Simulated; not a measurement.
ZrO2 at a changed volume — Zr-91 nuclear quadrupole resonance

Cell: a diffraction structure from the COD, relaxed with PBE at fixed cell and then changed (volume scaled by 1.04, ions relaxed).

Space group P2_1/c (No. 14); a = 5.2097, b = 5.2772, c = 5.3798 Å, β = 99.17°.

```csv
site,Wyckoff,site symmetry,x,y,z
Zr,4e,1,0.2751,0.0441,0.2106
O5,4e,1,0.0653,0.3268,0.3503
O9,4e,1,0.4528,0.7572,0.4740
```

One atom of each set is listed.

The numbers come from a DFT calculation (PBE, plane waves and PAW, scalar-relativistic, 420 eV cutoff, Γ-centred 6×6×6 k-points, Fermi–Dirac smearing 0.02 eV).

Zr-91: I = 5/2, Q = -176.0 mb (year-2017 value). Static lattice, zero field.

Task: The simulated lines lie at 3.55, 7.10 MHz. What are |C_Q|, η and |V_zz| at Zr?

Result: For I = 5/2 and η = 0 the lines are 3|C_Q|/20 and twice that; η pulls their ratio below 2. Here |C_Q| = 23.7 MHz, η = 0.01 and |V_zz| = 5.56 × 10²¹ V/m². The calculation gives V_zz positive; the lines don't show the sign. The site has 7 O at 2.06–2.32 Å.

Without spin–orbit coupling (the program notes it for Zr) the gradients can shift by some per cent, and by up to a factor of two, as the program warns.

The relaxation (5 steps) took 35 s of wall time (2.2 min of CPU time) and 0.94 GiB at its peak, on 4 threads of Arm Neoverse V2 (aarch64; 8 cores open to the job, memory cap 8.0 GiB, no GPU), a shared host with a load of 0.5 a core.
